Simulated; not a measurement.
MgBr2 in the CdI2 structure (r2SCAN+rVV10 geometry), in the program:

```
Mg Br
1.0
     3.82742    0.00000    0.00000
    -1.91371    3.31464    0.00000
     0.00000    0.00000    6.26934
Mg Br
1 2
Direct
  0.00000 0.00000 0.00000
  0.33333 0.66667 0.23923
  0.66667 0.33333 0.76077
```

G0W0@PBE with 299 empty bands, a screening cutoff of 140 eV and a 6×6×2 mesh (PAW, contour deformation) gives 6.556 eV over the mesh points, from a PBE gap of 4.363 eV; it sums over 311 bands with 313 plane waves in the screening and a wave cutoff of 420 eV. G0W0 here is at a finite number of bands, screening cutoff and k mesh, not at the basis limit. (Simulation; spin polarisation is off.)

Problem. Estimate the gap with mesh 6×6×4, empty bands 129, screening cutoff 80 eV.

Solution. 6.365 eV (-0.191 eV), from a Kohn-Sham gap of 4.363 eV.

Problem. Estimate the gap with starting point HSE06.

Solution. 7.118 eV (+0.562 eV), from a Kohn-Sham gap of 5.586 eV.

Spin-orbit coupling is left out.

Timing: 3 timed runs behind this (inputs of 3 atoms) took 75 s to 3.9 min of wall time each, on 2 threads of Arm Neoverse V2. The hosts were shared, and the program was a development build.
